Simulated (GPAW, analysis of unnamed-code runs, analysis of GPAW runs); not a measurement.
# Bond-centred H in GaP: charge-transition level against experiment (GPAW), part 2 of 4

Subject: bond-centred H in GaP. Wanted: its charge-transition level, in one set-up (PBE, plane waves 150 eV, 32-site cell, PBE lattice, k: the single point 1/4 1/4 1/4 then 2x2x2 shifted, dielectric constants 9.1 and 11.1 (handbook)). The model is a cell of 32 host atoms with 1 H put in. The level is the Fermi energy at which two charge states have equal formation energy, after a correction for the images of the charge.

GPAW 26.7.0; PBE, plane waves 150 eV, 32-site cell, PBE lattice, k: the single point 1/4 1/4 1/4 then 2x2x2 shifted, dielectric constants 9.1 and 11.1 (handbook).

So far: Set-up; Relaxation, charge +1.

### 3. Single point, charge +1

The relaxed structure is kept, and the final numbers are taken at the final level and k-points.

This step: GPAW plane-wave PAW DFT, PBE; single point of a defect supercell.

Input file run.py:

```python
import numpy as np
from ase.io import read, write
from ase.parallel import parprint, world
from gpaw import GPAW, PW

atoms = read('POSCAR')
calc = GPAW(mode=PW(150),
            xc='PBE',
            kpts={'size': (2, 2, 2), 'gamma': False},
            charge=1,
            occupations={'name': 'fermi-dirac', 'width': 0.01},
            nbands=72,
            convergence={'density': 1e-05, 'bands': 69},
            maxiter=150,
            symmetry={'point_group': False},
            txt='gpaw.txt')
atoms.calc = calc
energy = atoms.get_potential_energy()
forces = atoms.get_forces()
parprint(f'Energy: {energy:.6f} eV, largest force {np.linalg.norm(forces, axis=1).max():.4f} eV/A')
calc.write('gs.gpw')
write('final.xyz', atoms)
for s in range(calc.get_number_of_spins()):
    parprint('Levels (eV), spin', s, calc.get_eigenvalues(kpt=0, spin=s)[-16:].round(3))
field = calc.get_electrostatic_potential()
if world.rank == 0:
    np.save('potential.npy', field)
field = calc.get_pseudo_density()
if world.rank == 0:
    np.save('density.npy', field)
```

Input file POSCAR:

```
Ga P  H 
 1.0000000000000000
    -5.5418032718547412    5.5418032718547403   -5.5418032718547448
     5.5418032718547394    5.5418032718547403    5.5418032718547448
     5.5418032718547412   -5.5418032718547412   -5.5418032718547439
 Ga  P   H  
  16  16   1
Direct
 -0.0026096992784732 -0.0052895327679485 -0.0028257751550894
 -0.0023854681141678  0.2471583161308405  0.7444750160933070
[... 4 atom lines left out ...]
  0.1874271575599204  0.4384002861196626  0.1888633164435135
[... 1 atom line left out ...]
  0.5041625772227941  0.0137942707905646  0.5029252371976032
[... 1 atom line left out ...]
  0.5025057275387516  0.4988776693032469  0.0012294256338191
  0.5020463914932214  0.7511211984266029  0.7610296185393978
[... 3 atom lines left out ...]
  0.7673311982395217  0.7557683978554955  0.5054455413864825
[... 2 atom lines left out ...]
 -0.0085349556235995  0.4987284922286656  0.2492099245049131
[... 2 atom lines left out ...]
  0.2486876630932351  0.2423183274693478  0.2492939837861881
  0.2486518967568505  0.4991440573230992 -0.0075899707977042
[... 4 atom lines left out ...]
  0.5420108415351077  0.7904870914939305  0.5393904165059925
[... 2 atom lines left out ...]
  0.7502260647026768  0.5000726548837769  0.5002353997442049
  0.7508654540541528  0.7503704328732438  0.2499524725164781
  0.4007692741963172  0.6406821328415185  0.3815171183968039
```

Launch:

```console
$ OMP_NUM_THREADS=1 mpirun -n 4 gpaw python run.py > stdout
```

The log of the run:

```text
__  _  _
 | _ |_)|_||  |
 |__||  | ||/\| - 26.7.0

Input parameters:
  mode=PW(ecut=150.0),
  charge=1,
  convergence={'density': 1e-05, 'bands': 69},
  kpts=MonkhorstPack(size=(2, 2, 2), gamma=False),
  maxiter=150,
  nbands=72,
  occupations=Occupations(name='fermi-dirac', width=0.01),
  symmetry=Symmetry(point_group=False),
  xc=XC(name='PBE')

Diagonalizing LCAO Hamiltonian
Converting LCAO to pw mode

                                P
                              Ga

                                   Ga
                          P
                       Ga
                           Ga  P
                   P          H
                Ga  Ga        Ga Ga
                        P             P
                     Ga            Ga
            P             P  P
                 P         Ga
               Ga           Ga PGa
                      P
                    Ga
                        P  P
                         Ga

Atoms  # Å, Bohr magnetons
|    | symbol |         x |         y |         z |    initial magnetic moments |
|----|--------|-----------|-----------|-----------|-----------------------------|
|  0 |     Ga | -0.030511 | -0.028116 |  0.000809 | ( 0.0000,  0.0000,  0.0000) |
|  1 |     Ga |  5.508657 | -2.769251 | -2.742812 | ( 0.0000,  0.0000,  0.0000) |
|  2 |     Ga |  5.545778 | -0.027371 | -0.025600 | ( 0.0000,  0.0000,  0.0000) |
|  3 |     Ga |  5.538913 |  2.795870 |  2.793592 | ( 0.0000,  0.0000,  0.0000) |
|  4 |     Ga |  2.754971 | -2.752785 | -5.558293 | ( 0.0000,  0.0000,  0.0000) |
|  5 |     Ga |  2.791508 | -0.028220 | -2.776730 | ( 0.0000,  0.0000,  0.0000) |
|  6 |     Ga |  2.437487 |  2.421569 |  0.344200 | ( 0.0000,  0.0000,  0.0000) |
|  7 |     Ga |  2.794399 |  5.547307 |  2.794404 | ( 0.0000,  0.0000,  0.0000) |
|  8 |     Ga |  0.069588 |  0.083302 | -5.504637 | ( 0.0000,  0.0000,  0.0000) |
|  9 |     Ga | -0.014649 |  2.797506 | -2.770106 | ( 0.0000,  0.0000,  0.0000) |
| 10 |     Ga | -0.013293 |  5.542657 | -0.026919 | ( 0.0000,  0.0000,  0.0000) |
| 11 |     Ga |  5.597800 |  2.727332 | -2.837153 | ( 0.0000,  0.0000,  0.0000) |
| 12 |     Ga | -2.770946 |  2.763758 | -5.539933 | ( 0.0000,  0.0000,  0.0000) |
| 13 |     Ga | -2.775450 |  5.512409 | -2.742310 | ( 0.0000,  0.0000,  0.0000) |
| 14 |     Ga |  2.776877 |  2.773187 | -5.531983 | ( 0.0000,  0.0000,  0.0000) |
| 15 |     Ga |  2.737001 |  5.639639 | -2.865159 | ( 0.0000,  0.0000,  0.0000) |
| 16 |      P |  4.162433 | -4.108646 | -4.203018 | ( 0.0000,  0.0000,  0.0000) |
| 17 |      P |  4.142937 | -1.398525 | -1.374480 | ( 0.0000,  0.0000,  0.0000) |
| 18 |      P |  4.192227 |  1.335484 |  1.430082 | ( 0.0000,  0.0000,  0.0000) |
| 19 |      P |  4.144719 |  4.148457 |  4.168740 | ( 0.0000,  0.0000,  0.0000) |
| 20 |      P |  1.379017 | -1.385377 | -4.154417 | ( 0.0000,  0.0000,  0.0000) |
| 21 |      P |  1.346241 |  1.339520 | -1.416836 | ( 0.0000,  0.0000,  0.0000) |
| 22 |      P |  1.346116 |  4.186200 |  1.430240 | ( 0.0000,  0.0000,  0.0000) |
| 23 |      P |  6.925410 |  1.380528 | -1.384725 | ( 0.0000,  0.0000,  0.0000) |
| 24 |      P | -1.386382 |  1.393562 | -4.145599 | ( 0.0000,  0.0000,  0.0000) |
| 25 |      P | -1.393470 |  4.152606 | -1.380541 | ( 0.0000,  0.0000,  0.0000) |
| 26 |      P |  4.153882 |  1.370779 | -4.161856 | ( 0.0000,  0.0000,  0.0000) |
| 27 |      P |  4.366202 |  4.395246 | -1.612189 | ( 0.0000,  0.0000,  0.0000) |
| 28 |      P | -4.139230 |  4.160925 | -4.176020 | ( 0.0000,  0.0000,  0.0000) |
| 29 |      P |  1.413479 |  1.417244 | -6.936010 | ( 0.0000,  0.0000,  0.0000) |
| 30 |      P |  1.385905 |  4.156703 | -4.158507 | ( 0.0000,  0.0000,  0.0000) |
| 31 |      P |  1.382444 |  6.934367 | -1.387931 | ( 0.0000,  0.0000,  0.0000) |
| 32 |      H |  3.443843 |  3.657226 | -0.784743 | ( 0.0000,  0.0000,  0.0000) |

Unit cell  # Å
| periodic |         x |         y |         z |  lengths |     angles |
|----------|-----------|-----------|-----------|----------|------------|
|      yes | -5.541803 |  5.541803 | -5.541803 | 9.598685 | 109.471221 |
|      yes |  5.541803 |  5.541803 |  5.541803 | 9.598685 | 109.471221 |
|      yes |  5.541803 | -5.541803 | -5.541803 | 9.598685 | 109.471221 |

Number of symmetries: 1
Symmetry operations  # r_c * U_cc + t_c -> r_c
|   | kind |            matrix            |
|---|------|------------------------------|
| 0 |  E   |  1, 0, 0,  0, 1, 0,  0, 0, 1 |

BZ-sampling:
  Number of BZ points: 8
  Number of IBZ points: 4

  Monkhorst-Pack size: [2, 2, 2]
  Monkhorst-Pack shift: [0, 0, 0]

K-points  # in reciprocal-cell coordinates
|   |                                coordinates |     weight |
|---|--------------------------------------------|------------|
| 0 | (  0.25000000,  -0.25000000,  -0.25000000) | 0.25000000 |
| 1 | (  0.25000000,  -0.25000000,   0.25000000) | 0.25000000 |
| 2 | (  0.25000000,   0.25000000,  -0.25000000) | 0.25000000 |
| 3 | (  0.25000000,   0.25000000,   0.25000000) | 0.25000000 |

Plane wave coefficients: 2851
Cutoff: 150.0 eV

Spin-components: 1 (collinear spins)
Bands:           72
Projectors:      163
Spin-degeneracy: 2
Datatype:        complex128

Density:
  Valence electrons: 129.0
  Components: 1
[...]
|------|--------|-------------|----------|
    |   4s |  2.000 |      -8.945 |    1.164 |
    |   4p |  1.000 |      -2.580 |    1.164 |
    |    s |        |      18.266 |    1.164 |
    |    p |        |      24.631 |    1.164 |
    |    d |        |       0.000 |    1.164 |

    Using partial waves for Ga as LCAO basis

  P:
    name:    Phosphorus
    Z:       15.0
    valence: 5
    core:    10
    charge:  0.0  # [|e|]
    compensation charges:
      type: gauss
      rc: 0.30  # [Å]
      lmax: 2
    cutoffs:
      filter: 1.69  # [Å]
      core: 1.81  # [Å]
    projectors
    | kind |    occ | energy [eV] | rcut [Å] |
    |------|--------|-------------|----------|
    |   3s |  2.000 |     -13.968 |    0.953 |
    |   3p |  3.000 |      -5.506 |    0.953 |
    |    s |        |      13.244 |    0.953 |
    |    p |        |      21.705 |    0.953 |
    |    d |        |       0.000 |    0.953 |

    Using partial waves for P as LCAO basis

  H:
    name:    Hydrogen
    Z:       1.0
    valence: 1
    core:    0
    charge:  0.0  # [|e|]
    compensation charges:
      type: gauss
      rc: 0.15  # [Å]
      lmax: 2
    cutoffs:
      filter: 0.85  # [Å]
      core: 0.53  # [Å]
    projectors
    | kind |    occ | energy [eV] | rcut [Å] |
    |------|--------|-------------|----------|
    |   1s |  1.000 |      -6.494 |    0.476 |
    |    s |        |      20.717 |    0.476 |
    |    p |        |       0.000 |    0.476 |

    Using partial waves for H as LCAO basis

Reference energy: -995013.853165  # eV

eigensolver:
  PPCG
  Converge bands: 69
  niter=2

density mixing:
  MSR1-Mixer
  Pratt-step length: 0.05
  Maximum mixing coefficient: 0.75
  Old densities: 10
  SVD Regularization: 0.005
  Good broyden scale: 1.0
  Trust region scale: 1.0
  Backstep threshold: 4.0
  History deletion threshold: 6.0
  Fourier metric: weight=20.0, sigma=0.015

occupation numbers:
  Fermi-Dirac:
    width: 0.0100  # eV

poisson solver:
  ecut: 1200.0  # eV
  uniform background charge: 1.0  # electrons

xc functional:
  name: PBE with 2 nearest neighbor stencil

convergence criteria:
- Maximum integral of absolute [dens]ity change: 1e-05 electrons / valence electron
- Maximum [total energy] change in last 3 cyles: 0.0005 eV / valence electron
- Maximum integral of absolute [eigenst]ate change: 4e-08 eV^2 / valence electron
maximum number of iterations: 150

SCF iterations
|iter     | |      energy | eigst |  dens |
|---------|-|-------------|-------|-------|
|iter:   1| | -153.956345 | -0.17 |       |
|iter:   2| | -153.445602 | -1.73 | -0.82 |
|iter:   3| | -151.247816 | -1.66 | -0.87 |
|iter:   4| | -150.987792 | -1.76 | -1.29 |
|iter:   5| | -150.926944 | -2.31 | -1.88 |
|iter:   6| | -150.927182c| -2.97 | -2.21 |
|iter:   7| | -150.927936c| -3.22 | -2.64 |
|iter:   8| | -150.927905c| -3.38 | -3.18 |
|iter:   9| | -150.927895c| -3.55 | -3.61 |
|iter:  10| | -150.927897c| -3.70 | -4.11 |
|iter:  11| | -150.927897c| -3.91 | -4.53 |
|iter:  12| | -150.927897c| -4.08 | -5.03c|
|iter:  13| | -150.927897c| -4.29 | -5.33c|
|iter:  14| | -150.927897c| -4.48 | -5.65c|
|iter:  15| | -150.927897c| -4.67 | -6.22c|
|iter:  16| | -150.927897c| -4.89 | -6.70c|
|iter:  17| | -150.927897c| -5.03 | -7.00c|
|iter:  18| | -150.927897c| -5.28 | -7.43c|
|iter:  19| | -150.927897c| -5.40 | -7.79c|
|iter:  20| | -150.927897c| -5.64 | -8.22c|
|iter:  21| | -150.927897c| -5.77 | -8.54c|
|iter:  22| | -150.927897c| -5.99 | -9.08c|
|iter:  23| | -150.927897c| -6.13 | -9.39c|
|iter:  24| | -150.927897c| -6.32 | -9.71c|
|iter:  25| | -150.927897c| -6.45 |-10.25c|
|iter:  26| | -150.927897c| -6.63 |-10.61c|
|iter:  27| | -150.927897c| -6.74 |-11.14c|
|iter:  28| | -150.927897c| -6.92 |-11.51c|
|iter:  29| | -150.927897c| -7.04 |-11.90c|
|iter:  30| | -150.927897c| -7.19 |-12.26c|
|iter:  31| | -150.927897c| -7.31 |-12.77c|
|iter:  32| | -150.927897c| -7.44c|-13.13c|

Converged in 32 steps
Energy contributions relative to reference atoms: (reference = -995013.853165)

Energy contributions:
  Kinetic:         303.302676
  Coulomb:        -282.638418
  Zero:              1.273850
  External:          0.000000
  Xc:             -172.866006
  Entropy:          -0.000000
  Spinorbit:         0.000000
  ----------------------------
  Free energy:    -150.927897
  Extrapolated:   -150.927897

dipole moment: (-25.441580, -24.523276, -142.999574)  # |e|*Ang

Fermi level: 4.855
Eigenvalues  # (at kpt = [0.250, -0.250, -0.250])
| band index |      eig [eV] | occ [0-2] |
|------------|---------------|-----------|
|          0 |        -7.498 |     2.000 |
|        ... |               |           |
|         56 |         3.245 |     2.000 |
|         57 |         3.302 |     2.000 |
|         58 |         3.324 |     2.000 |
|         59 |         3.360 |     2.000 |
|         60 |         3.372 |     2.000 |
|         61 |         3.489 |     2.000 |
|         62 |         3.825 |     2.000 |
|         63 |         3.850 |     2.000 |
|         64 |         6.040 |     0.000 |
|         65 |         6.496 |     0.000 |
|         66 |         6.792 |     0.000 |
|         67 |         6.984 |     0.000 |
|         68 |         7.027 |     0.000 |
|         69 |         7.073 |     0.000 |
|         70 |         7.198 |     0.000 |
|         71 |         7.269 |     0.000 |

Gap: 2.120 eV
Transition (v -> c):
  (s=0, k=3, n=63, [0.25, 0.25, 0.25]) -> (s=0, k=3, n=64, [0.25, 0.25, 0.25])
No difference between direct/indirect transitions

Forces  # eV/Ang
|        x |        y |        z |
|----------|----------|----------|
| -0.00068 |  0.00230 |  0.00752 |  # Ga   0
|  0.00951 | -0.01236 |  0.00203 |  # Ga   1
|  0.00039 |  0.01491 |  0.00765 |  # Ga   2
|  0.00921 | -0.00161 | -0.01484 |  # Ga   3
| -0.01631 |  0.00355 | -0.00545 |  # Ga   4
| -0.00194 |  0.01976 |  0.00814 |  # Ga   5
|  0.03600 |  0.04201 | -0.04206 |  # Ga   6
| -0.00397 | -0.00835 | -0.02030 |  # Ga   7
| -0.01284 | -0.02180 |  0.00974 |  # Ga   8
|  0.00280 | -0.00307 | -0.00024 |  # Ga   9
[...]
| -0.00105 |  0.01541 | -0.00723 |  # P   28
| -0.00330 |  0.00467 | -0.01625 |  # P   29
| -0.00034 |  0.00087 |  0.00129 |  # P   30
|  0.00288 | -0.00467 |  0.01305 |  # P   31
| -0.08796 | -0.10184 |  0.09437 |  # H   32

# Writing to gs.gpw (mode='')
```

Hardware: 4 MPI ranks of Arm Neoverse N1, shared host.

The run converged, but on settings that a careful run would not use, so its numbers are not the defect's.

(Continued in part 3 of 4.)

[Logs are printed without paths, hosts, clocks, repeated set-up lines and the standing remarks that a program may print on its own settings, such as how far it seeks lower states.]

[Hosts, paths, dates, database ids (printed as entryN), source tags and the programs' standing remarks are cut or masked in the printed files.]

[For some hosts the program warned that the k-mesh of the response run may be too coarse for force constants and the static dielectric constant; such warnings are not shown here.]
